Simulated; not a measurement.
**What a trial cell of Zn₅O₂ relaxes into**

These are results of an electronic-structure code, DFT PBE, scalar-relativistic, plane waves, PAW, not measurements. Cutoff 420 eV, Gaussian smearing, Γ-centred meshes. Cell and atoms relax first on a coarse mesh, the cell is then made exact in the group found at 0.06 to 0.08 Å, and last on a converged mesh; the steps can't lower the symmetry of their start. No spin polarisation.

This trial cell of Zn₅O₂ was written down by chemical analogy (P-3m1, No. 164). Its size is a guess.

```
CELL_PARAMETERS angstrom
3.10000 0.00000 0.00000
-1.55000 2.68468 0.00000
0.00000 0.00000 10.45000
ATOMIC_POSITIONS crystal
Zn 0.33333 0.66667 0.40000
Zn 0.66667 0.33333 0.21000
Zn 0.66667 0.33333 0.60000
Zn 0.33333 0.66667 0.79000
Zn 0.00000 0.00000 0.00000
O 0.66667 0.33333 0.40000
O 0.33333 0.66667 0.60000
```

The zero of energy is the elements' standard structures at the same level (O₂ as a molecule); no fitted shifts are applied.

Q: Describe the relaxed structure.

A: The symmetry stays P-3m1 (No. 164). The volume per atom grows by 20.2 %, from 12.4 to 14.9 Å³. The shortest distance goes from 1.79 Å (Zn–O) to 1.97 Å (Zn–O). Conventional cell: a = 3.409 Å, c = 10.384 Å. Around Zn on a site of symmetry 3m lie 3 O at 1.97 Å and 1 O at 2.39 Å; around Zn on a second site of symmetry 3m lie 1 O at 2.32 Å and 3 Zn at 2.59 Å; Zn on a site of symmetry -3m is surrounded by 6 Zn at 2.59 Å; O is surrounded by 3 Zn at 1.97 Å and 2 Zn at 2.32–2.39 Å.

```
Zn O
1.0
     3.40901    0.00000    0.00000
    -1.70451    2.95229    0.00000
     0.00000    0.00000   10.38388
Zn O
5 2
Cartesian
  0.0000 1.9682 3.9904
  1.7045 0.9841 1.6890
  1.7045 0.9841 6.3935
  0.0000 1.9682 8.6948
  0.0000 0.0000 0.0000
  1.7045 0.9841 4.0066
  0.0000 1.9682 6.3773
```

Q: Give its energy and gap.

A:

- Formation energy: −0.59 eV/atom
- Gap on the 12×12×4 mesh of the 7-atom cell: 0 eV (a metal)

The last run used Gaussian smearing of 0.10 eV. Symmetry constrained the relaxation, so the result can be a saddle point. Another cell of the same search, in P3m1, lies 105 meV/atom lower, so this cell isn't the stable form at this level.

Wall-clock times with 7 atoms in the input, where recorded: PBE single point (2 runs), 16 s each; PBE cell relaxation (3 runs), 52 s to 3.8 min each. They ran on one thread of Intel Xeon Platinum 8259CL (Skylake/Cascade Lake). Launch command: `dft run input.yaml --threads 1 --pin off --max-ram 2560MiB --backend cpu --events-out ev --progress --plain --runs-dir out`. The times give a sense of scale, and aren't a controlled comparison. The hosts were shared with other jobs. The program was a development build.
